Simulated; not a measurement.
The calculation used an electronic-structure code, DFT PBE, scalar-relativistic, plane waves, PAW. Settings: cutoff 420 eV, Γ-centred meshes spaced at most about 0.3 Å⁻¹, and about 0.25 Å⁻¹ or finer for metals (2π included), Gaussian smearing. No spin polarisation.

Temperature and zero-point effects are left out.

Two forms of Te₂O were relaxed alike.

A.

```
CELL_PARAMETERS angstrom
3.37030 0.00000 0.00000
-1.68515 2.91877 0.00000
0.00000 0.00000 7.20410
ATOMIC_POSITIONS crystal
Te 0.00000 0.00000 0.28255
Te 0.00000 0.00000 0.71745
O 0.00000 0.00000 0.00000
```

B.

```
CELL_PARAMETERS angstrom
6.02935 0.00000 0.00000
0.00000 6.02935 0.00000
0.00000 0.00000 4.42279
ATOMIC_POSITIONS crystal
Te 0.00000 0.00000 0.00000
Te 0.50000 0.50000 0.00000
Te 0.00000 0.50000 0.15901
Te 0.50000 0.00000 0.84099
O 0.00000 0.50000 0.57929
O 0.50000 0.00000 0.42071
```

Question: Which would you expect to be lower, and how large is the difference?

Answer: B is lower, by 199 meV/atom. A has space group P6/mmm (No. 191), 23.6 Å³/atom and no gap on its mesh; B has space group P4/nmm (No. 129), 26.8 Å³/atom and no gap. Counting O atoms around Te (those within 1.25 times the shortest such distance or 1.15 times the sum of covalent radii, 1.27 where that leaves under three; a plus sign parts nearer from farther groups; the shortest distance is added where it exceeds 1.18 times the sum of covalent radii; a slash parts the counts of unlike sites), A has Te 1 and B has Te 1+1/4+4 from 3.5 Å. The lower one is the more open, so pressure narrows the difference. In A, around Te lies 1 O at 2.04 Å; O has 2 Te at 2.04 Å. In B, around Te on a site of symmetry -4m2 lie 4 Te at 3.10 Å and 4 O at 3.54 Å; around Te on a site of symmetry 4mm lie 1 O at 1.86 Å, 1 O at 2.56 Å and 4 Te at 3.10 Å; around O lie 1 Te at 1.86 Å, 1 Te at 2.56 Å and 4 Te at 3.54 Å. Both come from invented guesses.

Spin–orbit coupling, which can matter for Te, is left out. Cells relaxed within their symmetry can be saddle points.
